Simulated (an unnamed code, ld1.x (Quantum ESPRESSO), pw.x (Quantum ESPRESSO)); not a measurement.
# Re: does the TM potential hold in the solid?

Re (Z = 75), norm-conserving Troullier–Martins (Kleinman–Bylander form), made with ld1.x (Quantum ESPRESSO) 7.5 (PBEsol, scalar-relativistic). Core [Xe] 4f14, reference 5d5 6s2 6p0. Waves: 6p (bound, empty): rc 3.10 bohr; 5d (bound): rc 2.50 bohr; 6s (bound): rc 1.82 bohr. Local part: the s channel. Core correction: a·sin(br)/r model core inside 1.35 bohr.

Atomic tests: cutoffs needed: 30 Ry and 80 Ry (the cutoffs (Ry, on a coarse ladder) from which the occupation-weighted sum of valence levels, in a spherical-Bessel basis at the reference potential, stays within 10 and 1 mRy of its value at 400 Ry); ghost test: no extra level below or beside the all-electron valence levels (p, d, s, f tested) (spherical-Bessel basis up to 400 Ry, 20 bohr box); largest excitation error: -714 meV (all-electron minus pseudo) for 5d3 6s0 6p0, out of 7 test configurations.

Crystal test: bcc Re in pw.x 7.5, no spin, 15³ k-points, Fermi–Dirac smearing 0.01 Ry, cutoffs 100/400 Ry. The reference is all-electron LAPW (unnamed code) with the same functional, mesh and smearing; V0 and B0 come from Birch–Murnaghan fits to the pressures at five volumes. Errors are pseudo minus all-electron; Δ is the rms difference of the E(V) curves that follow from these fits, minima aligned, over ±6 % about the mean V0. Mesh and smearing are coarse, so the numbers serve the comparison and aren't converged zero-temperature values; the lattice is a test structure that the element need not adopt.

| V (Å³/atom) | P all-electron (GPa) | P pseudo (GPa) |
| --- | --- | --- |
| 13.944 | 22.77 | 28.18 |
| 14.311 | 11.06 | 15.99 |
| 14.678 | 0.85 | 5.36 |
| 15.045 | -8.06 | -3.92 |
| 15.412 | -15.82 | -12.01 |

All-electron: a0 = 3.087 Å (V0 = 14.71 Å³/atom), B0 = 377.2 GPa.

Pseudopotential: mean pressure error (GPa): +4.56; a0 (Å): 3.099; a0 error (%): +0.39; B0 error (%): -1.2; Δ (meV/atom): 14.2. The largest radius (3.10 bohr) exceeds half the bond length (2.52 bohr), so the spheres overlap, which is one possible source of error among others. The logarithmic derivative shows an extra or strongly shifted pseudo pole above the reference energy (s near 1.14 Ry).

Q: At the middle volume, how do free energy and pressure move when the wave cutoff is lowered (ecutrho kept at four times it)?

A:

| cutoff (Ry) | shift of F (meV/atom) | shift of P (GPa) |
| --- | --- | --- |
| 45 | +35.3 | +0.17 |
| 60 | +15.5 | -0.32 |
| 80 | +5.3 | +0.17 |

The run at the middle volume (120 k-points, 7 iterations) took about 25 s on one core of a shared host (AMD EPYC 7R43 64-Core Processor, 256 threads, 1004 GiB, load 107).
